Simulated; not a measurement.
AlP (wurtzite), relaxed with r2SCAN. It is hexagonal, P6_3mc (No. 186); conventional cell a = 3.867 Å, c = 6.352 Å, 20.56 Å³ an atom. Al has 4 P at 2.37–2.38 Å; P has 4 Al at 2.37–2.38 Å.

The axes x, y and z are those of this cell:
```yaml
crystal:
  lattice:
    - [3.86657, 0.00000, 0.00000]
    - [-1.93328, 3.34855, 0.00000]
    - [0.00000, 0.00000, 6.35211]
  atoms:
    - { symbol: Al, position: [0.33333, 0.66667, 0.00016] }
    - { symbol: Al, position: [0.66667, 0.33333, 0.50016] }
    - { symbol: P, position: [0.33333, 0.66667, 0.37484] }
    - { symbol: P, position: [0.66667, 0.33333, 0.87484] }
```

Unstrained: With PBE the valence top lies at Γ and the conduction bottom at M, 1.951 eV higher; the smallest vertical gap, at Γ, is 2.409 eV. r2SCAN gives an indirect gap of 2.300 eV, from Γ to M; the least direct gap is 2.912 eV at Γ. The HSE06 gap is indirect, 2.668 eV (Γ to M), below the direct gap of 3.226 eV at Γ. Meshes: PBE 12×12×4, r2SCAN 12×12×4, HSE06 6×6×4. Strains are changes of length per length. After each strain the atoms were relaxed again with r2SCAN within the symmetry that the strain leaves, so tilts or polar shifts that break it weren't tested; points keep the names that they have in the unstrained zone. The cell comes from a prototype generator: it can be a known phase or a hypothetical one. Spin polarisation is off.

(1) Estimate what uniaxial +1.5 % along x, other directions held does to the gap.

(2) Estimate what isotropic +2.5 % on every length does to the gap.

(3) Estimate what uniaxial -0.5 % along z, other directions held does to the gap.

(4) Apply epitaxial +0.5 % in the xy plane, free normal strain -0.22 %. How far does the gap move, against the unstrained cell?

(5) Order the strained cells by their HSE06 gap, smallest first.
A. uniaxial -0.5 % along z, other directions held
B. uniaxial +1.5 % along x, other directions held
C. isotropic +2.5 % on every length
D. epitaxial +0.5 % in the xy plane

Results:

(1) PBE: the gap goes from 1.951 to 1.799 eV (-0.152 eV); with r2SCAN the top three valence levels at Γ, grouped 2+1 from the top over 126 meV, become 1+1+1 over 110 meV. r2SCAN: the gap goes from 2.300 to 2.137 eV (-0.163 eV). HSE06: the gap goes from 2.668 to 2.508 eV (-0.160 eV). The r2SCAN energy rises by 2.3 meV an atom.

(2) PBE: the gap goes from 1.951 to 2.009 eV (+0.058 eV); with r2SCAN the top three valence levels at Γ, grouped 2+1 from the top over 126 meV, become 2+1 over 107 meV. r2SCAN: the gap goes from 2.300 to 2.346 eV (+0.046 eV). HSE06: the gap goes from 2.668 to 2.718 eV (+0.050 eV). The r2SCAN energy rises by 30.1 meV an atom.

(3) PBE: the gap goes from 1.951 to 1.934 eV (-0.017 eV); with r2SCAN the top three valence levels at Γ, grouped 2+1 from the top over 126 meV, become 2+1 over 86 meV. r2SCAN: the gap goes from 2.300 to 2.283 eV (-0.017 eV). HSE06: the gap goes from 2.668 to 2.651 eV (-0.017 eV). The r2SCAN energy rises by 0.3 meV an atom.

(4) PBE: the gap goes from 1.951 to 1.940 eV (-0.011 eV); with r2SCAN the top three valence levels at Γ, grouped 2+1 from the top over 126 meV, become 2+1 over 67 meV. r2SCAN: the gap goes from 2.300 to 2.287 eV (-0.013 eV). HSE06: the gap goes from 2.668 to 2.656 eV (-0.012 eV). The r2SCAN energy rises by 0.7 meV an atom.

(5) B (2.51 eV), A (2.65 eV), D (2.66 eV), C (2.72 eV).

The meshes of the hybrids are coarse, so their gaps aren't converged to the digits shown.

The splittings at Γ are without spin-orbit coupling, which regroups them where it is of like size or larger.

Wall times with 4 atoms in the input: PBE single point (5 runs), 8.8 to 22 s each; r2SCAN single point (5 runs), 19 to 40 s each; HSE06 single point (5 runs), 3.6 to 8.5 min each. They ran on 2 threads (processor not recorded). This isn't a like-for-like benchmark. The program was a development build.
